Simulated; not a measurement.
# Structures of As₃Pb: which is lowest?

Plane-wave DFT with scalar-relativistic PAW potentials, cutoff 420 eV, Γ-centred meshes chosen by cell and gap, Gaussian smearing with energies taken to zero width. Every cell was relaxed (cell and atoms) in a run of its own, within the symmetry of its start. Functional: PBE.

Relaxed structures (starts from databases or built by putting these elements on another compound's sites):
A. I4/mmm, 4 atoms in the computed cell, a = 4.150 Å, c = 10.685 Å; sites (symmetry × multiplicity) As -4m2 × 4 + 4/mmm × 2, Pb 4/mmm × 2; start: built
B. P6/mmm, 4 atoms in the computed cell, a = 5.186 Å, c = 5.504 Å; sites (symmetry × multiplicity) As -6m2 × 2 + 6/mmm × 1, Pb 6/mmm × 1; start: built

Task: Rank them by energy. Could pressure change the order?

Result:
```csv
structure,group,E − E(lowest) (meV/atom),V (Å³/atom),gap on mesh (eV)
A,I4/mmm,0.0,23.01,0.00
B,P6/mmm,570,32.05,0.00
```

A is lowest, 570 meV/atom under B. The lowest is also the densest of these, so pressure wouldn't bring one of the others in at first order. Other structures may lie lower than all of these, and vibrations aren't counted.

Spin-orbit coupling is left out, which matters for the bands of heavy elements. For Tl, Pb and Bi spin-orbit coupling shifts energies too.

Time and hardware: of two timed runs behind this (PBE cell relaxation; inputs of 4 atoms), the shorter took 64 s of wall time and the longer 5.5 min, on one thread of Intel Xeon at 2.6 GHz (Ice Lake). Launch command: `dft run input.yaml --threads 1 --pin off --max-ram 2560MiB --backend cpu --events-out ev --progress --plain --runs-dir out`. The hosts were shared, and the program was a development build.
